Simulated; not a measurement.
# Y4Sb3: one run, from forces to fields

Aim: for Y4Sb3, a borrowed structure type, volume estimated, find its forces and stress, its levels, and how its atoms share the electrons. The atoms and the cell stay fixed.

Program: an electronic-structure code. Level of theory: DFT, LDA, no spin polarisation, plane waves, PAW. These are calculated values, not measurements.

## Step 1: The cell

Symmetry: I-43d, No. 220, cubic system. The conventional cell has a = 9.299 Å, b = 9.299 Å, c = 9.299 Å, α = 90.00°, β = 90.00°, γ = 90.00°. Sb (site symmetry -4) is surrounded by 8 Y at 3.13 to 3.31 Å. Y (site symmetry 3) is surrounded by 6 Sb at 3.13 to 3.31 Å and 3 Y at 3.55 Å.

Coordinates:

```
CELL_PARAMETERS angstrom
-4.64961 4.64961 4.64961
4.64961 -4.64961 4.64961
4.64961 4.64961 -4.64961
ATOMIC_POSITIONS crystal
Sb 0.25000 0.62500 0.37500
Sb 0.37500 0.25000 0.62500
Sb 0.75000 0.87500 0.12500
Sb 0.12500 0.75000 0.87500
Sb 0.62500 0.37500 0.25000
Sb 0.87500 0.12500 0.75000
Y 0.14800 0.14800 0.14800
Y 0.85200 0.50000 0.00000
Y 0.50000 0.00000 0.35200
Y 0.00000 0.85200 0.50000
Y 0.35200 0.50000 0.00000
Y 0.64800 0.64800 0.64800
Y 0.00000 0.35200 0.50000
Y 0.50000 0.00000 0.85200
```

The run starts from a saved solution of this cell (checkpoint.read), perhaps found on another mesh.

## Step 2: The run

File input.yaml:

```yaml
crystal:
  lattice:
    - [-4.649606, 4.649606, 4.649606]
    - [4.649606, -4.649606, 4.649606]
    - [4.649606, 4.649606, -4.649606]
  atoms:
    - { symbol: Sb, position: [0.25, 0.625, 0.375] }
    - { symbol: Sb, position: [0.375, 0.25, 0.625] }
    - { symbol: Sb, position: [0.75, 0.875, 0.125] }
    - { symbol: Sb, position: [0.125, 0.75, 0.875] }
    - { symbol: Sb, position: [0.625, 0.375, 0.25] }
    - { symbol: Sb, position: [0.875, 0.125, 0.75] }
    - { symbol: "Y", position: [0.148, 0.148, 0.148] }
    - { symbol: "Y", position: [0.852, 0.5, 0.0] }
    - { symbol: "Y", position: [0.5, 0.0, 0.352] }
    - { symbol: "Y", position: [0.0, 0.852, 0.5] }
    - { symbol: "Y", position: [0.352, 0.5, 0.0] }
    - { symbol: "Y", position: [0.648, 0.648, 0.648] }
    - { symbol: "Y", position: [0.0, 0.352, 0.5] }
    - { symbol: "Y", position: [0.5, 0.0, 0.852] }
  symmetry: { tolerance: 0.0003 }
kpoints:
  mp_grid: { grid: [5, 5, 5], shift: [0, 0, 0] }
  band_path:
    path:
      - [0.0, 0.0, 0.0]
      - [0.5, -0.5, 0.5]
      - [0.0, 0.0, 0.5]
      - [0.0, 0.0, 0.0]
      - [0.25, 0.25, 0.25]
      - [0.5, -0.5, 0.5]
      - [0.25, 0.25, 0.25]
      - [0.0, 0.0, 0.5]
    npoints: 10
magnetization:
  spin_polarized: false
scf:
  occupations: { method: fermi_dirac }
  lower_state_search: "off"
  max_iter: 200
hamiltonian:
  pseudopotentials: { kind: paw }
  xc: lda
basis:
  ecutwfc: 420
  fft_grid_basis: typed
output:
  forces: true
  stress: true
  eigenvalues: true
  bader: true
  populations: true
  elf: true
  write_potential: true
  volumetric_format: npy
  dos:
    e_range: [-12, 8]
    de: 0.05
    projected: { site_lists: { Sb: [Sb], "Y": ["Y"] } }
  write_density: true
checkpoint:
  read: saved_state
```

The run is started by

```bash
$ dft run input.yaml --threads 1 --pin off --max-ram 2560MiB --backend cpu --events-out ev --progress --plain --runs-dir out
```

The log of the run (excerpt; [...] marks lines left out):

```text
Warning: RAYON_NUM_THREADS=1 ignored (pool sized by the plan → 1); use --threads N
[...]
Pseudopotentials: kind: paw
Pseudopotential: Sb, paw, valence charge 15, recommended cutoff 420 eV (normal), Sb.paw
Pseudopotential: Y, paw, valence charge 11, recommended cutoff 420 eV (normal), Y.paw
Functional definition: SPW92
[...]
Crystal: 14 atoms, lattice volume = 402.076 Å³
Basis set: ecut = 420 eV, 7803 PW (Γ)
Bands: 107, of which v1, the nominal top of the filled ones, is band 89 counted from 1 (88 counted from 0)
Symmetry: 24 space group operations
Space group: I-43d (ITA 220), of the structure as read, at distance tolerance 2.2e-3 Å
k-points: 10 of 125 (time reversal used)
[...]
SCF iter   1: F=—  HF=-67994.626886 eV  |F-HF|=—  |Δ(HF+E_count)|=         —  Δρ=5.05e-4  dr2=4.90e-4  ethr=6.75e-7  ⟨swp⟩=3.1  Hψ=6595  notcnv=0
[...]
SCF iter   5: F=-67994.626864 eV  HF=-67994.626864 eV  |F-HF|=2.49e-9  |Δ(HF+E_count)|=   5.48e-8  Δρ=2.47e-6  dr2=2.22e-8  ethr=5.62e-11  ⟨swp⟩=12.2  Hψ=7056  notcnv=0
[...]
NSCF: frozen V_eff on 71 k-points
SCF converged after 5 iterations
Free energy (F): -67994.626864 eV
[...]
E sigma→0 (E₀):  -67994.391572 eV
Entropy (-TS):   -0.470584 eV (-33.613 meV/atom)
Fermi energy:    10.761076 eV
[...]
--- Forces (eV/Å), atoms counted from 1 ---
  atom   1  Sb    -0.00000000    -0.00000000     0.00000000
  atom   2  Sb     0.00000000     0.00000000    -0.00000000
  atom   3  Sb     0.00000000    -0.00000000     0.00000000
  atom   4  Sb    -0.00000000     0.00000000    -0.00000000
  atom   5  Sb     0.00000000    -0.00000000    -0.00000000
  atom   6  Sb    -0.00000000     0.00000000    -0.00000000
  atom   7  Y     -0.10282602    -0.10282602    -0.10282602
  atom   8  Y     -0.10282602     0.10282602     0.10282602
[...]
--- Stress (GPa, compression-positive) ---
       -6.198872       0.000000       0.000000
       -0.000000      -6.198872       0.000000
       -0.000000      -0.000000      -6.198872
  P = ⅓ Tr σ = -6.1989 GPa (-61.989 kbar)
--- Band table (eV; the first three rows and the last of 10) ---
[...]
--- Löwdin populations: 14 sites ---
  site symbol       q [e]
     0     Sb     15.2952
     1     Sb     15.2952
     2     Sb     15.2952
     3     Sb     15.2952
     4     Sb     15.2952
     5     Sb     15.2952
     6      Y     10.7163
     7      Y     10.7163
     8      Y     10.7163
     9      Y     10.7163
    10      Y     10.7163
    11      Y     10.7163
    12      Y     10.7163
    13      Y     10.7163
  spilling = 0.002798 (of n_electrons = 178.000000)
--- Bader charges: 14 sites ---
  site symbol  charge [e]  shift [e]
     0     Sb     -1.7589     0.0000
     1     Sb     -1.7590     0.0000
     2     Sb     -1.7590     0.0000
     3     Sb     -1.7590     0.0000
     4     Sb     -1.7590     0.0000
     5     Sb     -1.7590     0.0000
     6      Y      1.3192     0.0000
     7      Y      1.3193     0.0000
     8      Y      1.3192     0.0000
     9      Y      1.3193     0.0000
    10      Y      1.3192     0.0000
    11      Y      1.3193     0.0000
    12      Y      1.3192     0.0000
    13      Y      1.3193     0.0000
  estimated error of the sums over rays = 4.3e-4 e
```

Run time: 5.9 min. Hardware: 1 thread of Intel Xeon Platinum 8488C (Sapphire Rapids), shared host; peak memory 1.8 GiB.

## Step 3: Forces on the atoms, stress on the cell

The largest forces, with each atom's nearest neighbour:

| atom | force (eV/Å) | nearest | distance (Å) | direction |
| --- | --- | --- | --- | --- |
| Y7 | 0.178 | Sb3 | 3.13 | (others are as near) |
| Y8 | 0.178 | Sb1 | 3.13 | (others are as near) |
| Y9 | 0.178 | Sb1 | 3.13 | (others are as near) |
| Y10 | 0.178 | Sb2 | 3.13 | (others are as near) |
| Y11 | 0.178 | Sb2 | 3.13 | (others are as near) |
| Y13 | 0.178 | Sb1 | 3.13 | (others are as near) |
| Y14 | 0.178 | Sb3 | 3.13 | (others are as near) |
| Y12 | 0.178 | Sb1 | 3.13 | (others are as near) |

Diagonalising the stress gives -6.20, -6.20, -6.20 GPa, so P = -6.20 GPa (positive in compression).

## Step 4: Bands along the path

bands.tsv at the labelled points (eV, zero at the Fermi level):

```csv
point,band 90,band 91,band 92,band 93,band 94,band 95
Γ,-0.10,-0.10,0.35,0.57,0.57,1.11
H,-0.24,-0.24,-0.24,1.62,1.62,1.62
N,0.02,0.27,0.27,0.83,0.83,1.01
Γ,-0.10,-0.10,0.35,0.57,0.57,1.11
P,0.15,0.15,0.15,0.81,0.81,0.82
H,-0.24,-0.24,-0.24,1.62,1.62,1.62
P,0.15,0.15,0.15,0.81,0.81,0.82
N,0.02,0.27,0.27,0.83,0.83,1.01
```

The same bands between the corners:

```
distance (1/Å)  band 92  band 93
          0.00     0.35     0.57
          0.20     0.45     0.50
          0.41     0.14     0.79
          0.61    -0.17     1.33
          0.77    -0.15     1.32
          0.91     0.04     1.01
          1.06     0.23     0.86
          1.20     0.29     0.79
          1.34     0.47     0.60
          1.49     0.53     0.56
          1.63     0.35     0.57
          1.81     0.57     0.57
          1.98     0.51     0.61
          2.16     0.25     0.76
          2.33     0.33     0.74
          2.51     0.13     0.98
          2.68    -0.13     1.30
          2.86    -0.19     1.45
          3.04     0.03     1.07
          3.21     0.33     0.77
          3.39     0.15     0.81
          3.49     0.29     0.73
          3.59     0.33     0.78
          3.69     0.28     0.83
```

## Step 5: States by energy

Counts of states in windows (eV from the Fermi level; tetrahedra), total and projected:

```
from    to  total  Sb p   Y s   Y d
-5.0  -4.0   4.33  2.38  0.93  0.93
-4.0  -3.0   7.92  4.79  1.06  1.75
-3.0  -2.0  15.75  9.69  0.36  5.28
-2.0  -1.0   7.94  4.83  0.10  2.79
-1.0   0.0   5.55  0.29  0.22  4.80
 0.0   1.0  11.93  0.85  0.55  9.92
 1.0   2.0  11.44  0.81  0.73  9.06
```

The bands computed are complete only to about 2.2 eV above the Fermi level.

## Step 6: Atomic charges

By element, from the tables in the log (a charge is positive for electrons lost): Löwdin charges also hold the electrons that the projection spills.

```
element  atoms  Bader charge (e)  Bader volume (Å³)  Löwdin charge (e)
     Sb      6             -1.76               40.5              -0.30
      Y      8             +1.32               19.9              +0.28
```

The Löwdin projection spills 0.3 % of the electrons and depends on the orbitals chosen; where it disagrees with Bader's partition, neither is an observable.

## Step 7: Maps of the fields

Maps in the plane spanned by b and c at height 0.125 along a (axes of the input's cell), one cell: b runs left to right (24 points from zero), c bottom to top (24 points), 109° apart. These are the smooth PAW fields, not the true ones near the nuclei.

Valence density. Ten steps from '0' (0.04 e/Å³) to '9' (23.10 e/Å³), finer at the low end (step k begins (100^(k/10) - 1)/99 of the way up):
```
000000000000000123453210
000000000000001136885210
000000000000001248984210
000000000000001258863100
000000000000001235432100
000000000000001122211000
000000000000001111110000
100000000011100000000011
100000001222100000001222
210000001333200000001333
100000012333100000012333
100000011221100000011221
000000001111111110001110
000000000001111111000000
000000000001122211000000
000000000011233211000000
000011000011233211000000
001233200011222110000000
013554310011111100000000
135665310001111000000000
146565200000000000000000
245653100000000000000000
134431000000000000111111
112110000000000011222111
```

ELF. Ten even steps from '0' (0.00) to '9' (0.86):
```
100014654211135753213464
211246653111247530002465
212456542111367420002465
223455532112477410003564
112344432222577431235753
011233332222357644457521
001123322111125766775210
100123321122112566641122
311244311476311244311476
411454213898411222113788
213554114897311332115887
124554114663124554114663
135553111221367775211221
234443211124665567410001
233332222357644457521011
222111123676443457632112
110111113675434467532222
002687412575444676422221
039999711566556764222221
189889811466676532122220
399589611345554211234420
499998212333332223566631
289983123322222356666751
134311354321123565444663
```

Atoms within 0.2 Å of the plane, in fractions of b and c: Sb at (0.75, 0.88), Y at (0.15, 0.15).

At the density minimum on some short contacts:

| contact | length (Å) | minimum at (fraction) | density (e/Å³) | ELF |
| --- | --- | --- | --- | --- |
| Sb1–Y8 | 3.127 | 0.55 | 0.190 | 0.19 |
| Y7–Y9 | 3.551 | 0.50 | 0.092 | 0.17 |

```
fraction  Sb1–Y8   Y7–Y9
     0.2    2.75    1.89
     0.3   0.691   0.399
     0.4   0.324   0.121
     0.5   0.202  0.0923
     0.6   0.229   0.121
     0.7   0.742   0.399
     0.8    2.47    1.89
```

(Smooth valence density in e/Å³ at fractions of each contact.)

## Step 8: Outcome

```
                                                 quantity                value
                                            largest force      0.178 eV/Å on Y
                                                 pressure             -6.2 GPa
           formation energy (elements from separate runs)        -1.07 eV/atom
                                                character                metal
density of states, mean within 0.25 eV of the Fermi level   18 per eV per cell
                                            Bader charges  Sb -1.76, Y +1.32 e
```

Bands cross the Fermi level: a metal; within 0.25 eV of the Fermi level the density of states averages 18 per eV per cell, mostly Y d (85 %). By Bader's partition Y gives up most (+1.32 e) and Sb takes most (-1.76 e). Y feels the largest force, 0.18 eV/Å, so the positions are not relaxed. Set against separate runs on the elements (Sb A7 rhombohedral, Y hcp), it forms at -1.07 eV per atom, a bound cell by that test.

Limits of this run: many states at the Fermi level without spin polarisation, so a magnetic state may lie lower.
